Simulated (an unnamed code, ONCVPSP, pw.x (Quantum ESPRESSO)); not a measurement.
# Equation-of-state test of one ONCV potential (B)

B, optimised norm-conserving Vanderbilt (ONCV), made with ONCVPSP 4.0.1.1 (patched build) (LDA (Perdew-Wang 92), scalar-relativistic). Core [He], reference 2s2 2p1. Waves: 2s: rc 1.30 bohr, ncon 4, nbas 8, qcut 4.9 1/bohr, 2 projectors, debl 3.8 Ha; 2p: rc 2.90 bohr, ncon 5, nbas 9, qcut 5.2 1/bohr, 2 projectors, debl 0.9 Ha; d scattering state at 0.11 Ha: rc 2.20 bohr, ncon 4, nbas 7, qcut 3.8 1/bohr, 2 projectors, debl 1.9 Ha. Local part: polynomial inside 1.15 bohr (lpopt 5, dvloc0 0 Ha). Core correction: Teter function, fcfact 5.75, rcfact 1.7.

Crystal test: fcc B in pw.x 7.5, no spin, 18³ k-points, Fermi–Dirac smearing 0.01 Ry, cutoffs 105/420 Ry. The reference is all-electron LAPW (unnamed code) with the same functional, mesh and smearing; V0 and B0 come from Birch–Murnaghan fits to the pressures at five volumes. Errors are pseudo minus all-electron; Δ is the rms difference of the E(V) curves that follow from these fits, minima aligned, over ±6 % about the mean V0. Mesh and smearing are coarse, so the numbers serve the comparison and aren't converged zero-temperature values; the lattice is a test structure that the element need not adopt.

| V (Å³/atom) | P all-electron (GPa) | P pseudo (GPa) |
| --- | --- | --- |
| 5.426 | 15.46 | -5.32 |
| 5.569 | 6.88 | -11.92 |
| 5.712 | -0.74 | -17.80 |
| 5.855 | -7.51 | -23.03 |
| 5.998 | -13.52 | -27.69 |

All-electron: a0 = 2.835 Å (V0 = 5.70 Å³/atom), B0 = 289.8 GPa.

Pseudopotential: mean pressure error (GPa): -17.27. The pressure does not cross zero within the volumes sampled, so no fit is given. The largest radius (2.90 bohr) exceeds half the bond length (1.90 bohr), so the spheres overlap, which is one possible source of error among others. This is a poor potential for the solid.

Question: At the middle volume, how do free energy and pressure move when the wave cutoff is lowered (ecutrho kept at four times it)?

Answer:

```
cutoff (Ry)  shift of F (meV/atom)  shift of P (GPa)
         47                   +5.0             -0.20
         63                   +2.0             +0.04
         84                   +1.4             -0.01
```

The run at the middle volume (195 k-points, 5 iterations) took about 15 s on one core of a shared host (Neoverse-N1, 64 threads, 124 GiB, load 56).
